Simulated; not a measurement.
**Mo3Ir: from a trial structure to a relaxed crystal**

Method: DFT PBE, scalar-relativistic, plane waves, PAW.

Mo3Ir was placed on the Cu3Au (L1_2) structure type (Pm-3m, No. 221), with Ir in place of Au, Mo in place of Cu, at a guessed volume.

The final relaxation ran on this input, with the default PAW datasets:

```yaml
crystal:
  lattice:
    - [3.9569076292, 0.0, 0.0]
    - [0.0, 3.9569076292, 0.0]
    - [0.0, 0.0, 3.9569076292]
  atoms:
    - { symbol: Mo, position: [0.0, 0.5, 0.5] }
    - { symbol: Mo, position: [0.5, 0.0, 0.5] }
    - { symbol: Mo, position: [0.5, 0.5, 0.0] }
    - { symbol: Ir, position: [0.0, 0.0, 0.0] }
basis:
  ecutwfc: 420
kpoints:
  mp_grid: { grid: [12, 12, 12] }
hamiltonian:
  xc: pbe
scf:
  occupations: { method: gaussian, width: 0.1 }
output:
  forces: true
  stress: true
  eigenvalues: true
relax:
  adjacent_minimum: "off"
  f_tol: 0.01
  max_steps: 80
  cell: { stress_tol: 0.05 }
```

Launched as:

```bash
dft run input.yaml --threads 1 --pin off --max-ram 2560MiB --backend cpu --events-out ev --progress --plain --runs-dir out
```

It took 30 s on 1 thread of Intel(R) Xeon(R) Platinum 8488C (Sapphire Rapids), on a shared host, peak memory 0.48 GiB.

The program printed at the end:

```
SCF converged after 7 iterations
Free energy (F): -26803.426385 eV
Harris-Foulkes:  -26803.426385 eV  (|F-HF|=7.28e-12)
Internal energy: -26803.402358 eV  (E = F + TS)
E sigma→0 (E₀):  -26803.414371 eV
Entropy (-TS):   -0.024028 eV (-6.007 meV/atom)
Fermi energy:    21.453018 eV
--- Per-component energies (eV) ---
  E_band       = -277.615985
  E_kinetic    = 1944.434015
  E_local      = -3547.946125  (includes V_loc(G=0)·N_el)
  E_nonlocal   = 501.031680
  E_hartree    = 1237.734326
  E_xc         = -818.390915
  E_vxc        = -987.085331  (∫ρ·V_xc dr)
  E_paw        = -18826.995743  (= ΣΔE_a)
  E_vpaw       = -663.519054  (= ΣTr[D̂ρ^β])
  E_aug_tail   = 0.000177  (compensation charges beyond the density's cutoff)
  E_ewald      = -7293.269772
  E_smearing   = -0.024028  (= −TS)
  E_closure    = 0.000000  (closes the sum)
  Σ components = -26803.426385   (vs F -26803.426385, Δ=0.00e0)
--- Forces (eV/Å), atoms counted from 1 ---
  atom   1  Mo     0.00000000     0.00000000     0.00000000
  atom   2  Mo     0.00000000     0.00000000     0.00000000
  atom   3  Mo     0.00000000     0.00000000     0.00000000
  atom   4  Ir     0.00000000     0.00000000     0.00000000
  max |Σ_I F_I| component: 1.53e-29 eV/Å
--- Stress (GPa, compression-positive) ---
       -0.005338       0.000000       0.000000
        0.000000      -0.005338       0.000000
        0.000000       0.000000      -0.005338
  P = ⅓ Tr σ = -0.0053 GPa (-0.053 kbar)
--- Relaxed structure (3 steps of the walk, 2 accepted, 1 SCFs on fresh bases) ---
  F+E_penalty+E_count = -26803.42638538 eV   max|allowed force component| = 9.729e-30 eV/Å   (the final SCF, on the basis selected at the relaxed cell)
  cell:  # Å, volume = 61.8116 Å³
    - [3.953878, 0.000000, 0.000000]
    - [0.000000, 3.953878, 0.0]
    - [0.000000, 0.0, 3.953878]
  atoms:
    - { symbol: Mo, position: [0.000000, 0.5, 0.5] }
    - { symbol: Mo, position: [0.5, 0.000000, 0.5] }
    - { symbol: Mo, position: [0.5, 0.5, 0.000000] }
    - { symbol: Ir, position: [0.000000, 0.000000, 0.000000] }
```

Total energies depend on the potentials used, so only differences within one code and one set of settings carry meaning.

The result has space group Pm-3m (No. 221). Mo is coordinated by 4 Ir at 2.80 Å and 8 Mo at 2.80 Å; Ir has 12 Mo at 2.80 Å.

Against the elements it lies at -0.01 eV/atom. Formation energies are uncorrected and refer to the elements' standard structures at the same level.

The k mesh leaves about 4 meV/atom of noise in metals. Spin–orbit coupling is left out.

A structure relaxed within its symmetry needn't be a true minimum.